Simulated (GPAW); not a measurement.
Set up this calculation in GPAW 26.7.0, as an ASE script.

* Task: single point
* Functional: PBE
* Potentials or basis: GPAW PAW data sets (gpaw-data 1.2.1)
* Cutoff: 500 eV
* Basis: pw
* k mesh: 6 × 6 × 6
* Occupations: fermi-dirac, width 0.05 eV
* Spin: no spin polarisation
* Maxiter: 120
* Convergence: default

The structure of TePd lies in POSCAR:

```
TePd
1.0
    3.6310931200      0.0000000000      0.0000000000
    0.0000000000      3.6310931200      0.0000000000
    0.0000000000      0.0000000000      3.6310931200
Pd Te
1 1
Direct
    0.0000000000      0.0000000000      0.0000000000
    0.5000000000      0.5000000000      0.5000000000
```

Measurements of this composition are mostly on another form, of space group No. 194.

These files were run (other wordings do the same):

run.py

```python
from ase.dft.bandgap import bandgap
from ase.io import read, write
from ase.units import GPa
from gpaw import GPAW, PW

atoms = read('POSCAR')

calc = GPAW(mode=PW(500),
            xc='PBE',
            kpts={'size': (6, 6, 6), 'gamma': True},
            occupations={'name': 'fermi-dirac', 'width': 0.05},
            nbands=22,
            maxiter=120,
            txt='gpaw.txt')
atoms.calc = calc
energy = atoms.get_potential_energy()
forces = atoms.get_forces()
stress = atoms.get_stress()
calc.write('gs.gpw')
write('result.traj', atoms)
print(f'Energy: {energy:.6f} eV')
print('Forces (eV/A):')
print(forces.round(4))
print('Stress (GPa):', (stress / GPa).round(3))
print('Fermi level:', round(calc.get_fermi_level(), 4), 'eV')
print(f'Gap: {bandgap(calc)[0]:.4f} eV, direct: {bandgap(calc, direct=True)[0]:.4f} eV')
```

Potentials or basis: GPAW PAW data sets (gpaw-data 1.2.1), pw.

Launch:

```sh
$ OMP_NUM_THREADS=1 python run.py
```

Results of the run:

```yaml
Pressure: -11.0 GPa
Band_gap_on_the_k_mesh: none (metal or under the smearing width)
```

Caveat: the cutoff is short for stress and forces, so pressures can be off by a GPa or more.

Wall time 9.7 s on 1 thread of Arm Neoverse V1, with other jobs on the host, peak memory 0.14 GiB.
